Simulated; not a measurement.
An input:

```yaml
crystal:
  lattice:
    - [0.0, 3.8197026988, 3.8197026988]
    - [3.8197026988, 0.0, 3.8197026988]
    - [3.8197026988, 3.8197026988, 0.0]
  atoms:
    - { symbol: Yb, position: [0.125, 0.125, 0.125] }
    - { symbol: Yb, position: [0.875, 0.875, 0.875] }
hamiltonian:
  xc: pbesol
  pseudopotentials:
    kind: paw
    paw:
      Yb: "pseudopotentials/Yb.paw"
basis:
  ecutwfc: 420
  fft_grid_basis: typed
kpoints:
  mp_grid: { grid: [7, 7, 7], shift: [0, 0, 0] }
magnetization:
  spin_polarized: false
scf:
  occupations: { method: fermi_dirac, width: 0.1 }
relax:
  max_steps: 60
  f_tol: 0.01
  cell: {}
output:
  write_density: true
  write_potential: true
  elf: true
  volumetric_format: npy
```

Output

```
Warning: the record states the generating functional pbe (its physics header spells it `PBE`), which answers neither for hamiltonian.xc's functional nor for the pbesol family's — results may be inconsistent (PPs are generated against a specific XC)
band count auto-derived: 30 (N_el = 48.0; filled up to band 24; 29 by the electrons, moments and atoms)
Engine: dft, x86_64-unknown-linux-gnu
Pseudopotentials: kind: paw
Pseudopotential: Yb, paw, valence charge 24, recommended cutoff 420 eV (normal) 
Functional definition: PBEsol
  exchange = pbesol_x
  correlation = pbesol_c
Crystal: 2 atoms, lattice volume = 111.460 Å³
Basis set: ecut = 420 eV, 2109 PW (Γ), exchange–correlation on 80×80×80 points (8 copies of the dense FFT grid, shifted against one another)
Bands: 30, of which v1, the nominal top of the filled ones, is band 24 counted from 1 (23 counted from 0)
Symmetry: 48 space group operations
Space group: Fd-3m (ITA 227), of the structure as read, at distance tolerance 4.8e-5 Å
k-points: 20 of 343
Non-local potential: Yb, projectors of the file, l = 0: 3, l = 1: 2, l = 2: 2, l = 3: 3
PAW form: soft (Blöchl's): semilocal exchange-correlation on the pseudo side does not see the compensation charge
PAW frozen core: Yb, regenerated for the run's functional, and the local potential with it (the file was generated under x = pbe(κ = 0.804, μ = 0.2195149727645171), c = pbe(β = 0.06672455060314922))
PAW one-centre angular grid: Yb, 590 points (default); XC on 64 Gauss nodes
Initial density: superposition of atomic densities (neutral atoms: chi_scale 0, normalization atom), corrected by the library's trained network
Initial wavefunctions: pseudopotential atomic-orbital guess
Functional: x = pbesol(κ = 0.804, μ = 0.12345679012345678), c = pbesol(β = 0.046)
SCF iter   1: F=—  HF=-27350.342386 eV  |F-HF|=—  |Δ(HF+E_count)|=         —  Δρ=5.99e-3  dr2=3.25e-2  ethr=1.77e-3  ⟨swp⟩=5.5  Hψ=2597  notcnv=0
SCF iter   2: F=—  HF=-27350.502483 eV  |F-HF|=—  |Δ(HF+E_count)|=   1.60e-1  Δρ=5.73e-2  dr2=3.07e0  ethr=6.76e-5  ⟨swp⟩=3.0  Hψ=1937  notcnv=0
SCF iter   3: F=—  HF=-27350.330213 eV  |F-HF|=—  |Δ(HF+E_count)|=   1.72e-1  Δρ=6.53e-3  dr2=4.14e-2  ethr=6.76e-5  ⟨swp⟩=3.0  Hψ=1594  notcnv=0
SCF iter   4: F=—  HF=-27350.324499 eV  |F-HF|=—  |Δ(HF+E_count)|=   5.71e-3  Δρ=2.74e-3  dr2=7.63e-3  ethr=6.76e-5  ⟨swp⟩=1.9  Hψ=1052  notcnv=0
SCF iter   5: F=—  HF=-27350.324021 eV  |F-HF|=—  |Δ(HF+E_count)|=   4.78e-4  Δρ=1.68e-3  dr2=2.90e-3  ethr=1.59e-5  ⟨swp⟩=1.1  Hψ=601  notcnv=0
SCF iter   6: F=—  HF=-27350.323738 eV  |F-HF|=—  |Δ(HF+E_count)|=   2.83e-4  Δρ=2.89e-4  dr2=9.43e-5  ethr=6.04e-6  ⟨swp⟩=1.8  Hψ=816  notcnv=0
SCF iter   7: F=—  HF=-27350.323745 eV  |F-HF|=—  |Δ(HF+E_count)|=   6.22e-6  Δρ=2.58e-4  dr2=6.88e-5  ethr=1.96e-7  ⟨swp⟩=1.9  Hψ=828  notcnv=0
SCF iter   8: F=—  HF=-27350.323737 eV  |F-HF|=—  |Δ(HF+E_count)|=   7.34e-6  Δρ=5.80e-5  dr2=3.31e-6  ethr=1.43e-7  ⟨swp⟩=2.1  Hψ=991  notcnv=0
...
SCF 5 converged in 10 iterations: F = -27350.433483 eV  dr2 = 2.62e-12
relax step   5: F+E_penalty+E_count = -27350.43348273 eV  Δ(F+E_penalty+E_count) = -9.621e-3 eV  max|allowed force component| = 1.619e-16 eV/Å  Δτ_max = 0.0000 Å  P = +0.001 GPa  Ω = 144.895 Å³  stress off target by 8.58e-4 GPa  SCF on the basis re-selected at this cell (its energy is not comparable with the rows above)  (10 SCF iters)
basis re-selected at this cell: Δ(F+E_penalty+E_count) = -9.621e-3 eV, ΔP = +0.012 GPa vs the last step (what re-selecting the basis moved, of the pressure what is left beyond the Pulay correction that the steps carried, after the strain that the cell walked since its last selection, with what the two solves' SCF thresholds leave and, on support functions, any second-order correction that the steps lacked; it is no measure of the basis error at this ecutwfc). This SCF's stress stands 8.58e-4 GPa from its target on what of the cell is left free (relax.cell.stress_tol is 5.00e-2 GPa) and its largest allowed force component is 1.62e-16 eV/Å (relax.f_tol is 1.00e-2 eV/Å): within both
SCF converged after 10 iterations
Free energy (F): -27350.433483 eV
Harris-Foulkes:  -27350.433483 eV  (|F-HF|=1.46e-11)
Internal energy: -27350.276091 eV  (E = F + TS)
E sigma→0 (E₀):  -27350.354787 eV
Entropy (-TS):   -0.157392 eV (-78.696 meV/atom)
Fermi energy:    4.036459 eV
--- Per-component energies (eV) ---
  E_band       = -332.197299
  E_kinetic    = 694.485699
  E_local      = -16068.261648  (includes V_loc(G=0)·N_el)
  E_nonlocal   = 1136.554174
  E_hartree    = 7046.973337
  E_xc         = -314.720524
  E_vxc        = -393.139284  (∫ρ·V_xc dr)
  E_paw        = -14488.768800  (= ΣΔE_a)
  E_vpaw       = 204.217328  (= ΣTr[D̂ρ^β])
  E_aug_tail   = 0.000005  (compensation charges beyond the density's cutoff)
  E_ewald      = -5358.796721
  E_core_change = 2.258388  (= ΣΔE_core)
  E_smearing   = -0.157392  (= −TS)
  E_closure    = 0.000000  (closes the sum)
  Σ components = -27350.433483   (vs F -27350.433483, Δ=0.00e0)
--- Forces (eV/Å), atoms counted from 1 ---
  atom   1  Yb     0.00000000     0.00000000     0.00000000
  atom   2  Yb    -0.00000000    -0.00000000    -0.00000000
  max |Σ_I F_I| component: 1.39e-17 eV/Å
--- Stress (GPa, compression-positive) ---
        0.000858       0.000000       0.000000
        0.000000       0.000858       0.000000
        0.000000       0.000000       0.000858
  P = ⅓ Tr σ = 0.0009 GPa (0.009 kbar)
--- Band table (eV; the first three rows and the last of 20) ---
  k-point 0: bands = ["-48.1152", "-48.0991", "-20.6166", "-20.6166", "-20.6166", "-20.4936", "-20.4936", "-20.4936", "0.3375", "3.4099", "3.4306", "3.4306", "3.4306", "3.4415", "3.4415", "3.4415", "3.4784", "3.4784", "3.4784", "3.4939", "3.4986", "3.4986", "3.4986", "5.0391", "5.0391", "5.0391", "5.1924", "5.1924", "5.9449", "5.9449"]
  k-point 1: bands = ["-48.1146", "-48.0997", "-20.6189", "-20.6189", "-20.6154", "-20.4952", "-20.4913", "-20.4913", "0.4849", "3.4101", "3.4280", "3.4280", "3.4309", "3.4396", "3.4464", "3.4464", "3.4743", "3.4743", "3.4770", "3.4934", "3.4961", "3.4961", "3.4983", "4.7800", "4.9792", "4.9792", "5.2978", "5.2978", "5.5762", "5.9663"]
  k-point 2: bands = ["-48.1131", "-48.1013", "-20.6238", "-20.6238", "-20.6125", "-20.4989", "-20.4864", "-20.4864", "0.8999", "3.4106", "3.4271", "3.4271", "3.4317", "3.4343", "3.4500", "3.4500", "3.4680", "3.4680", "3.4720", "3.4908", "3.4908", "3.4923", "3.4978", "4.0286", "4.9461", "4.9461", "5.1202", "5.3757", "5.3757", "6.1169"]
  k-point 19: bands = ["-48.1083", "-48.1061", "-20.6410", "-20.6370", "-20.5684", "-20.5437", "-20.4734", "-20.4697", "2.3341", "2.8928", "3.4275", "3.4302", "3.4319", "3.4339", "3.4433", "3.4498", "3.4542", "3.4638", "3.4679", "3.4685", "3.4805", "3.4823", "3.4903", "3.4950", "3.8934", "4.2224", "5.4051", "5.4176", "5.5026", "6.0798"]
--- Relaxed structure (4 steps of the walk, 4 accepted, 1 SCFs on fresh bases) ---
  F+E_penalty+E_count = -27350.43348273 eV   max|allowed force component| = 1.619e-16 eV/Å   (the final SCF, on the basis selected at the relaxed cell)
  cell:  # Å, volume = 144.8949 Å³
    - [2.7515008977636183e-33, 4.168767730149666, 4.168767730149666]
    - [4.168767730149666, 3.897959605165126e-33, 4.168767730149666]
    - [4.168767730149666, 4.168767730149666, 3.8215290246716924e-33]
  atoms:
    - { symbol: Yb, position: [0.125, 0.125, 0.125] }
    - { symbol: Yb, position: [0.875, 0.875, 0.875] }
```

The PBEsol relaxation behind this (2 atoms in its input) needed 16 s on 2 threads of Intel Xeon Platinum 8259CL (Skylake/Cascade Lake). The host was shared with other jobs. The program was a development build.
